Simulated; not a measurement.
A run on SnSe (GaSe-type layer): DFT, PBE, PAW with the program's default frozen-core files, scalar-relativistic.

Command: `dft run input.yaml --threads 2 --pin off --max-ram 5120MiB --backend cpu --events-out ev --progress --plain --runs-dir out`

```yaml
crystal:
  lattice:
    - [4.0145, 0.0, 0.0]
    - [-2.00725, 3.4766589835, 0.0]
    - [0.0, 0.0, 22.0]
  atoms:
    - { symbol: Sn, position: [0.3333333333, 0.6666666667, 0.5631818182] }
    - { symbol: Sn, position: [0.3333333333, 0.6666666667, 0.4368181818] }
    - { symbol: Se, position: [0.6666666667, 0.3333333333, 0.6161590909] }
    - { symbol: Se, position: [0.6666666667, 0.3333333333, 0.3838409091] }
  periodic: [true, true, false]
kpoints:
  mp_grid: { grid: [12, 12, 1] }
scf:
  occupations: { method: fermi_dirac, width: 0.02 }
hamiltonian:
  xc: pbe
  pseudopotentials: { kind: paw }
output:
  forces: true
  stress: true
  write_density: true
  write_potential: true
  elf: true
  volumetric_format: npy
relax:
  f_tol: 0.01
  max_steps: 60
  cell: {}
```

**Question.** How does the run end?

**Answer.** It ends in an error. The log ends:
```
  max |Σ_I F_I| component: 7.63e-17 eV/Å
--- 2D stress c σ (N/m, compression-positive) ---
       -0.732775      -0.000000       0.000000
       -0.000000      -0.732775       0.000000
        0.000000       0.000000      -0.000000
  P = ½ c Tr σ = -0.7328 N/m
--- Band table (eV; the first three rows and the last of 19) ---
  k-point 0: bands = ["-52.7141", "-52.7141", "-52.7141", "-52.7141", "-52.6921", "-52.6921", "-52.6921", "-52.6921", "-52.6838", "-52.6838", "-26.7192", "-26.7192", "-26.7160", "-26.7160", "-26.7044", "-26.6841", "-26.6841", "-26.6638", "-26.6638", "-26.6364", "-18.5222", "-18.4923", "-12.3859", "-11.2067", "-6.8711", "-6.7862", "-6.7862", "-6.7530", "-6.7530", "-5.7409", "-4.7651", "-2.7396", "-2.3881", "-2.3881", "-1.7615", "-1.7615"]
  k-point 1: bands = ["-52.7141", "-52.7141", "-52.7141", "-52.7141", "-52.6921", "-52.6921", "-52.6921", "-52.6921", "-52.6838", "-52.6838", "-26.7201", "-26.7178", "-26.7166", "-26.7145", "-26.7035", "-26.6850", "-26.6842", "-26.6647", "-26.6639", "-26.6354", "-18.4785", "-18.4495", "-12.3713", "-11.2221", "-7.2159", "-7.1447", "-6.8706", "-6.8586", "-6.8329", "-5.5158", "-4.3580", "-2.6893", "-2.5616", "-2.3287", "-1.9674", "-1.6656"]
  k-point 2: bands = ["-52.7141", "-52.7141", "-52.7140", "-52.7140", "-52.6921", "-52.6921", "-52.6921", "-52.6921", "-52.6838", "-52.6838", "-26.7226", "-26.7185", "-26.7140", "-26.7106", "-26.7010", "-26.6873", "-26.6844", "-26.6673", "-26.6643", "-26.6328", "-18.3540", "-18.3276", "-12.3451", "-11.2924", "-7.9552", "-7.7558", "-7.0823", "-7.0342", "-6.8461", "-5.3311", "-3.9718", "-2.9771", "-2.7168", "-2.2120", "-1.7087", "-1.4458"]
  k-point 18: bands = ["-52.7140", "-52.7140", "-52.7140", "-52.7140", "-52.6922", "-52.6922", "-52.6922", "-52.6922", "-52.6837", "-52.6837", "-26.7265", "-26.7197", "-26.7070", "-26.7017", "-26.6908", "-26.6899", "-26.6894", "-26.6719", "-26.6708", "-26.6214", "-17.6196", "-17.6144", "-12.5939", "-12.0659", "-9.2154", "-9.0694", "-8.0592", "-7.8352", "-7.8059", "-5.9042", "-4.3559", "-3.1521", "-2.9430", "-1.9620", "-1.2859", "0.0387"]
  the weakly bound empty levels are not read free of the cell's end (no_gap_told)
End of that report.
Error: this geometry's ions and any external_charges that add to its thickness leave 10.32 Å inside the cut of a slab, less than keeps its energies, forces and levels apart from the length of the vector that does not repeat. The run stands on 34.0 Å: of a walk, start a new run from the last geometry that it wrote, on the cell written with it and without its state (checkpoint.read): that run sets the vector longer where half of it is under 11.4 Å longer than that thickness; else type it 37.3 Å high, and each fraction along it times the written length over the new; of a band, list its images (neb.initial_path)
```

The run behind this (4 atoms in its input) lasted 54 s of wall time on 2 threads of Intel Xeon Platinum 8259CL (Skylake/Cascade Lake), with a peak memory of 0.83 GiB. The host was shared with other jobs. The program was a development build.
